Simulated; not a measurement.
**SnS2 (CdI2 type) under strain**

SnS2 (CdI2 type), relaxed with r2SCAN+rVV10 in a PAW code. The symmetry is P-3m1 (No. 164, trigonal); conventional cell a = 3.661 Å, c = 5.962 Å, 23.06 Å³ an atom. Around Sn lie 6 S at 2.57 Å; around S lie 3 Sn at 2.57 Å.

The axes x, y and z are those of this cell:
```xyz
3
Lattice="3.6608 0.0000 0.0000 -1.8304 3.1703 0.0000 0.0000 0.0000 5.9618" Properties=species:S:1:pos:R:3 pbc="T T T"
Sn    0.0000    0.0000    0.0000
S     0.0000    2.1135    1.4642
S     1.8304    1.0568    4.4976
```

Unstrained: With PBE the valence top lies at Γ–K (0.23 of the way from Γ) and the conduction bottom at k = (0, 0.464, 0.323), 1.432 eV higher; the smallest vertical gap, at k = (0, -1/2, 1/4), is 1.917 eV. The r2SCAN gap is indirect, 1.750 eV (Γ–K (0.23 of the way from Γ) to k = (0, 0.464, 0.323)), below the direct gap of 2.249 eV at k = (0, -1/2, 1/4). HSE06 gives an indirect gap of 2.315 eV, from Γ–K (0.23 of the way from Γ) to k = (0, 0.464, 0.323); the least direct gap is 2.766 eV at k = (0, -1/2, 1/4). Meshes: PBE 12×12×4, r2SCAN 12×12×4, HSE06 6×6×4. Strains are changes of length per length, and xy shears are angles. After each strain the atoms were relaxed again with r2SCAN+rVV10 within the symmetry that the strain leaves, so tilts or polar shifts that break it weren't tested; points keep the names that they have in the unstrained zone. Spin-unpolarised throughout; all numbers are computed.

Changes of the least gap in eV (an overlap counts as a negative gap):

| strain | volume change (%) | space group | PBE | r2SCAN | HSE06 |
| --- | --- | --- | --- | --- | --- |
| uniaxial +1.5 % along z | +1.5 | P-3m1 | +0.064 | +0.067 | – |
| isotropic -0.5 % on every length | -1.5 | P-3m1 | +0.001 | +0.005 | -0.001 |
| uniaxial +4.0 % along x | +4.0 | C2/m | -0.311 | -0.338 | -0.326 |
| epitaxial -1.5 % in the xy plane, free normal strain +1.20 % | -1.8 | P-3m1 | +0.043 | +0.056 | -0.014 |
| xy shear, engineering strain (angle) +5.0 % | -0.1 | P-1 | -0.243 | -0.257 | – |

Uniaxial +1.5 % along z, other directions held. r2SCAN: the gap goes from 1.750 to 1.817 eV (+0.067 eV); the edges go from Γ–K (0.23) → (0, 0.464, 0.323) to Γ–K (0.31) → (0, 0.469, 0.328). Stress change with PBE, compression positive: xx -0.21, yy -0.21, zz -0.41 GPa.

Isotropic -0.5 % on every length. HSE06: the gap goes from 2.315 to 2.314 eV (-0.001 eV); the edges go from Γ–K (0.23) → (0, 0.464, 0.323) to Γ–K (0.23) → (0, -0.461, -0.328). Stress change with PBE, compression positive: xx +0.93, yy +0.93, zz +0.33 GPa.

Uniaxial +4.0 % along x, other directions held. HSE06: the gap goes from 2.315 to 1.989 eV (-0.326 eV); the edges go from Γ–K (0.23) → (0, 0.464, 0.323) to Γ–K (0.14) → (0, 0.464, 0.271). Stress change with PBE, compression positive: xx -4.48, yy -1.42, zz -0.67, yz +0.08 GPa.

Epitaxial -1.5 % in the xy plane, free normal strain +1.20 %. HSE06: the gap goes from 2.315 to 2.301 eV (-0.014 eV); the edges go from Γ–K (0.23) → (0, 0.464, 0.323) to Γ–L (0.29) → (0, 0.469, 0.344). Stress change with PBE, compression positive: xx +2.47, yy +2.47, zz +0.16 GPa.

Xy shear, engineering strain (angle) +5.0 %. r2SCAN: the gap goes from 1.750 to 1.493 eV (-0.257 eV); the edges go from Γ–K (0.23) → (0, 0.464, 0.323) to (0.078, 0.083, 0.005) → (0.464, -0.466, 0.294). Stress change with PBE, compression positive: xx +0.05, yy +0.32, zz 0.00, xy -2.33, xz +0.17 GPa.

No spin-orbit coupling is included; it can move band edges with weight on the heavy atoms by tenths of an eV.

Where an edge lies off the special points, it is a point of the mesh or the k point where a search put PBE's edge or least direct gap, reused for the other functionals, whose own edges may lie a little apart.

Coordinates of k points refer to the reciprocal vectors of the primitive cell of the runs.

The meshes of the hybrids are coarse, so their gaps aren't converged to the digits shown.

Wall-clock times with 3 atoms in the input: PBE single point (6 runs), 0.8 to 2.6 s each; r2SCAN single point (6 runs), 1.6 to 5.8 s each; HSE06 single point (4 runs), 26 to 34 s each. They ran on 4 threads of Intel Xeon 6975P-C (Granite Rapids). Launch command: `dft run input.yaml --threads 4 --pin off --max-ram 4608MiB --backend cpu --events-out ev --progress --plain --runs-dir out`. This isn't a like-for-like benchmark. The hosts were shared, so the times are rough. The program was a development build.
